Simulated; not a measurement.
**Na started in the widest void in rocksalt NaCl, 65 atoms, charge +1**

All numbers come from an electronic-structure code (PAW, plane waves, no spin–orbit coupling) at the single k point (¼, ¼, ¼) without its symmetry partners. The atoms were relaxed with PBEsol in a fixed cell; other functionals are single points on those atoms unless said otherwise. The valence top and gap of the host come from its small cell on a dense mesh, with the band extrema sought between the mesh points, lined up by the mean potential, PBEsol gap 5.01 eV, HSE06 gap 6.57 eV. The charge correction uses an assumed dielectric constant of 5.9.

Relaxed structure:

```cif
data_structure
_symmetry_space_group_name_H-M 'P 1'
_symmetry_Int_Tables_number 1
_cell_length_a 11.2000
_cell_length_b 11.2000
_cell_length_c 11.2000
_cell_angle_alpha 90.000
_cell_angle_beta 90.000
_cell_angle_gamma 90.000
_cell_volume 1404.93
loop_
_atom_site_label
_atom_site_type_symbol
_atom_site_fract_x
_atom_site_fract_y
_atom_site_fract_z
_atom_site_occupancy
Cl1 Cl 0.25069 0.00101 0.00104 1
Cl2 Cl 0.25002 0.99606 0.50005 1
Cl3 Cl 0.24994 0.50004 0.99615 1
Cl4 Cl 0.24655 0.50331 0.50338 1
Cl5 Cl 0.74928 0.00068 0.00073 1
Cl6 Cl 0.74905 0.00093 0.49934 1
Cl7 Cl 0.74897 0.49927 0.00102 1
Cl8 Cl 0.75393 0.50000 0.50009 1
Cl9 Cl 0.00087 0.25078 0.00102 1
Cl10 Cl 0.99603 0.25006 0.50006 1
Cl11 Cl 0.00061 0.74935 0.00075 1
Cl12 Cl 0.00081 0.74913 0.49932 1
Cl13 Cl 0.49995 0.25001 0.99616 1
Cl14 Cl 0.50327 0.24670 0.50341 1
Cl15 Cl 0.49917 0.74906 0.00099 1
Cl16 Cl 0.49986 0.75393 0.50003 1
Cl17 Cl 0.00085 0.00095 0.25082 1
Cl18 Cl 0.00064 0.00074 0.74938 1
Cl19 Cl 0.99588 0.50002 0.25006 1
Cl20 Cl 0.00086 0.49932 0.74913 1
Cl21 Cl 0.49991 0.99604 0.25011 1
Cl22 Cl 0.49924 0.00088 0.74918 1
Cl23 Cl 0.50323 0.50316 0.24690 1
Cl24 Cl 0.49989 0.49996 0.75408 1
Cl25 Cl 0.24662 0.24682 0.24683 1
Cl26 Cl 0.24999 0.25004 0.75406 1
Cl27 Cl 0.24992 0.75396 0.25009 1
Cl28 Cl 0.25063 0.74912 0.74911 1
Cl29 Cl 0.75396 0.24994 0.25014 1
Cl30 Cl 0.74905 0.25073 0.74918 1
Cl31 Cl 0.74895 0.74900 0.25078 1
Cl32 Cl 0.74922 0.74928 0.74936 1
Na1 Na 0.99969 0.99980 0.99983 1
Na2 Na 0.99689 0.99695 0.50029 1
Na3 Na 0.99681 0.50027 0.99694 1
Na4 Na 0.99739 0.50111 0.50111 1
Na5 Na 0.50022 0.99688 0.99700 1
Na6 Na 0.50107 0.99744 0.50117 1
Na7 Na 0.50097 0.50106 0.99763 1
Na8 Na 0.52208 0.52208 0.52221 1
Na9 Na 0.24889 0.24901 0.99757 1
Na10 Na 0.22788 0.22791 0.52220 1
Na11 Na 0.24966 0.75320 0.99694 1
Na12 Na 0.24880 0.75254 0.50110 1
Na13 Na 0.75306 0.24977 0.99701 1
Na14 Na 0.75252 0.24895 0.50118 1
Na15 Na 0.75018 0.75024 0.99977 1
Na16 Na 0.75299 0.75314 0.50027 1
Na17 Na 0.24887 0.99752 0.24904 1
Na18 Na 0.24974 0.99690 0.75322 1
Na19 Na 0.22776 0.52205 0.22803 1
Na20 Na 0.24887 0.50110 0.75263 1
Na21 Na 0.75303 0.99678 0.24981 1
Na22 Na 0.75024 0.99973 0.75030 1
Na23 Na 0.75242 0.50098 0.24904 1
Na24 Na 0.75305 0.50021 0.75323 1
Na25 Na 0.99742 0.24897 0.24904 1
Na26 Na 0.99687 0.24983 0.75318 1
Na27 Na 0.99678 0.75312 0.24983 1
Na28 Na 0.99962 0.75031 0.75030 1
Na29 Na 0.52209 0.22796 0.22806 1
Na30 Na 0.50104 0.24890 0.75265 1
Na31 Na 0.50093 0.75247 0.24897 1
Na32 Na 0.50012 0.75306 0.75317 1
Na33 Na 0.37489 0.37498 0.37523 1
```

Chemical potentials μ are those of reference phases of the elements at zero temperature by the same functional (the usual solids, diamond for C, grey Sn, and the molecules H2, N2, O2, F2, Cl2, Br2 and S8).

```tsv
functional	E(defect) − E(host) − Σ nμ + q·E_VBM (eV)	monopole (eV)	alignment (eV)	formation energy at E_F = VBM (eV)	moment (μB)	wall time, shared host
PBEsol	-2.85	0.31	0.09	-2.45	0 (no spin)	3.6 s on NVIDIA GB200 (relaxation)
HSE06	-3.70	0.31	0.10	-3.29	0 (no spin)	15 s on NVIDIA GB200
```

Task: How does the monopole term follow by hand for this cubic cell?

Result: q²·α·e²/(4πε₀)/(2εL) with the Madelung constant α = 2.837 and e²/4πε₀ = 14.40 eV·Å: 1 × 2.837 × 14.40 / (2 × 5.9 × 11.200) = 0.31 eV.

HSE06 one-electron levels near the gap (the ten most localised at most), from the host's valence top, not corrected for the charge's images:

```
level (eV)  spin  filling  atoms sharing it  element of the atom with most weight
     -0.24  both     2.00              22.8                                spread
     -0.21  both     2.00              25.0                                spread
     -0.21  both     2.00              25.0                                spread
     -0.20  both     2.00              23.9                                spread
     -0.16  both     2.00              13.1                                    Cl
     -0.16  both     2.00              19.4                                    Cl
     -0.16  both     2.00              19.4                                    Cl
     -0.12  both     2.00              20.6                                spread
     -0.12  both     2.00              20.6                                spread
     -0.11  both     2.00              21.9                                spread
```

All elements are taken at their own reference at once; growth conditions shift these energies, within the limits that competing phases set.

One k point and a cell of this size can leave errors of several tenths of an eV in such numbers.
